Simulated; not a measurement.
Theory: DFT PBE, scalar-relativistic, plane waves, PAW. Settings: cutoff 420 eV, Γ-centred meshes spaced at most about 0.3 Å⁻¹, and about 0.25 Å⁻¹ or finer for metals (2π included), Gaussian smearing. No spin polarisation.

Each guess is relaxed in cell and atoms at zero pressure, on a coarse mesh first where it starts far from rest and then on a converged one. The steps can't lower the symmetry of the start, but it can rise. Energies are static (0 K, no zero-point motion).

Two unrelaxed guesses for Cs3LaF2:

Guess 1.

Space group P6/mmm (No. 191). a = 6.670 Å, b = 6.670 Å, c = 5.388 Å, α = 90.00°, β = 90.00°, γ = 120.00°
```csv
atom,site,symmetry,x,y,z
Cs,3g,mmm,0.5000,0.0000,0.5000
La,1a,6/mmm,0.0000,0.0000,0.0000
F,2c,-6m2,0.3333,0.6667,0.0000
```

Guess 2.

Space group P4/mmm (No. 123). a = 5.922 Å, b = 5.922 Å, c = 5.872 Å, α = 90.00°, β = 90.00°, γ = 90.00°
| atom | site | symmetry | x | y | z |
| --- | --- | --- | --- | --- | --- |
| Cs | 2f | mmm. | 0.0000 | 0.5000 | 0.0000 |
| Cs | 1d | 4/mmm | 0.5000 | 0.5000 | 0.5000 |
| La | 1c | 4/mmm | 0.5000 | 0.5000 | 0.0000 |
| F | 1b | 4/mmm | 0.0000 | 0.0000 | 0.5000 |
| F | 1a | 4/mmm | 0.0000 | 0.0000 | 0.0000 |

Question: Do they relax into the same structure? If not, which is lower?

Answer: No. Guess 1 ends lower, by 0.90 eV/atom. Guess 1: P6/mmm at 34.6 Å³/atom → P6/mmm at 38.5 Å³/atom; Guess 2: P4/mmm at 34.3 Å³/atom → P4/mmm at 52.6 Å³/atom. Counting F atoms around Cs and La (those within 1.25 times the shortest such distance or 1.15 times the sum of covalent radii, 1.27 where that leaves under three; the shortest distance is added where it exceeds 1.18 times the sum of covalent radii; a slash parts the counts of unlike sites), the end of guess 1 has Cs 4, La 6 from 4.9 Å and the end of guess 2 has Cs 2/4 from 4.3 Å, La 4 from 4.3 Å. End of guess 1. Conventional cell: a = 8.466 Å, c = 3.720 Å. Around Cs lie 4 F at 3.07 Å, 2 Cs at 3.72 Å, 4 Cs at 4.23 Å and 4 La at 4.62 Å; La has 2 La at 3.72 Å and 12 Cs at 4.62 Å; F is surrounded by 6 Cs at 3.07 Å and 2 F at 3.72 Å. End of guess 2. Conventional cell: a = 6.075 Å, c = 8.553 Å. Cs on a site of symmetry mmm is surrounded by 2 F at 3.04 Å, 2 La at 3.04 Å, 4 Cs at 4.30 Å, 4 Cs at 5.25 Å and 4 F at 5.25 Å; La is surrounded by 4 Cs at 3.04 Å, 2 Cs at 4.28 Å and 4 F at 4.30 Å; around F on its first site lie 2 F at 4.28 Å and 4 Cs at 4.30 Å (long against the sum of covalent radii); 2 more sites not described.

Ends held by symmetry can be saddle points. Neither end is the lowest form computed: that has space group P4mm (No. 99) and lies 85 meV/atom below the better end. Some types were kept out of the candidates beforehand, so the set may lack a known form.
